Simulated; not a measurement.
Screened interactions on the Tb 4f shell in RbTbS$_{2}$ (constrained RPA)

```yaml
crystal:
  lattice:
    - [2.04248, 1.17923, 7.60613]
    - [-2.04248, 1.17923, 7.60613]
    - [0.00000, -2.35846, 7.60613]
  atoms:
    - { symbol: Rb, position: [0.50000, 0.50000, 0.50000] }
    - { symbol: Tb, position: [0.00000, 0.00000, 0.00000] }
    - { symbol: S, position: [0.26883, 0.26883, 0.26883] }
    - { symbol: S, position: [0.73117, 0.73117, 0.73117] }
```

Static constrained RPA on plane waves and PAW, scalar-relativistic, on a state without spin or U. Transitions among the bands of the window are left out of the screening, since a model of those bands treats them itself; v1 is the nominal top filled band and c1 the next. U, U′ and J are Kanamori averages: repulsion in one orbital, between two orbitals, and their exchange. F0 and J̄ are the shell's Slater averages, which DFT+U uses. Model «f» holds the Tb 4f shell alone, «f and p» the ligands' p shells too.

(1) What interactions result on the Tb 4f shell?

Answers

(1) 
```json
{"functional": "PBE", "cutoff (eV)": "420", "model": "f", "window": "v4 to c3", "screening to": "120 eV", "empty bands": "262", "k and q mesh": "4×4×4", "U (eV)": "4.93", "U′ (eV)": "3.55", "J (eV)": "0.65", "F0 (eV)": "3.75", "J̄ (eV)": "0.85", "bare U (eV)": "28.99", "bare J (eV)": "0.78"}
{"functional": "PBE", "cutoff (eV)": "420", "model": "f and p", "window": "v10 to c3", "screening to": "120 eV", "empty bands": "262", "k and q mesh": "4×4×4", "U (eV)": "9.70", "U′ (eV)": "8.20", "J (eV)": "0.70", "F0 (eV)": "–", "J̄ (eV)": "–", "bare U (eV)": "30.89", "bare J (eV)": "0.84"}
{"functional": "LDA", "cutoff (eV)": "420", "model": "f", "window": "v4 to c3", "screening to": "120 eV", "empty bands": "262", "k and q mesh": "4×4×4", "U (eV)": "5.14", "U′ (eV)": "3.76", "J (eV)": "0.65", "F0 (eV)": "3.96", "J̄ (eV)": "0.84", "bare U (eV)": "28.88", "bare J (eV)": "0.78"}
{"functional": "LDA", "cutoff (eV)": "420", "model": "f and p", "window": "v10 to c3", "screening to": "120 eV", "empty bands": "262", "k and q mesh": "4×4×4", "U (eV)": "9.37", "U′ (eV)": "7.88", "J (eV)": "0.70", "F0 (eV)": "–", "J̄ (eV)": "–", "bare U (eV)": "30.85", "bare J (eV)": "0.84"}
```

Screening cuts U from 29.0 to 4.9 eV, but J only from 0.78 to 0.65 eV (PBE, f model): exchange comes from the aspherical part of the shell's charge, which the surroundings hardly screen. With PBE the f and p model gives 4.8 eV more than the f model: transitions between the ligands' p bands and the f bands then belong to the model and no longer screen, and the orbitals come out more compact, with a bare U 1.9 eV higher. A U from one model can't be used in the other. Going from PBE to LDA changes U by +0.21 eV in the f model and -0.32 eV in the f and p model.

Caveats: coarse k-point mesh; it rests on a state without spin or U, which isn't the ground state of the open shell; no bound on the sum over bands; the cell was built on a prototype listed for this compound, which may not be its ambient form.

Wall times with 4 atoms in the input: LDA single point (2 runs), 1.8 to 2.1 min each; PBE single point (2 runs), 1.8 to 2.2 min each. They ran on 4 threads of Intel Xeon Platinum 8488C (Sapphire Rapids). Launch command: `dft run input.yaml --threads 4 --pin off --max-ram 6144MiB --backend cpu --events-out ev --progress --plain --runs-dir out`. Each time covers all that its run computed. The hosts were shared with other jobs. The program was a development build.
